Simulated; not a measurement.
System: HgSe (zinc blende type), 2 atoms in the cell.

```
Hg Se
1.0
     0.00000    3.13500    3.13500
     3.13500    0.00000    3.13500
     3.13500    3.13500    0.00000
Hg Se
1 1
Cartesian
  0.0000 0.0000 0.0000
  1.5675 1.5675 1.5675
```

Code and potentials: all-electron LAPW. Settings of the plain PBE run: k-mesh 6×6×6 Γ-centred; Fermi–Dirac smearing of 0.02 eV; no spin polarisation; no spin–orbit coupling.

Plain PBE gives:

| Item | Value |
| --- | --- |
| Pressure | -0.17 GPa |

(1) What changes under PBE with spin–orbit coupling?

(2) What changes under r²SCAN?

## Answers

(1) The pressure drops by 0.48 GPa to -0.65 GPa.

(2) The pressure falls by 1.688 GPa to -1.853 GPa.

The k-mesh is modest, so these values aren't fully converged in k.
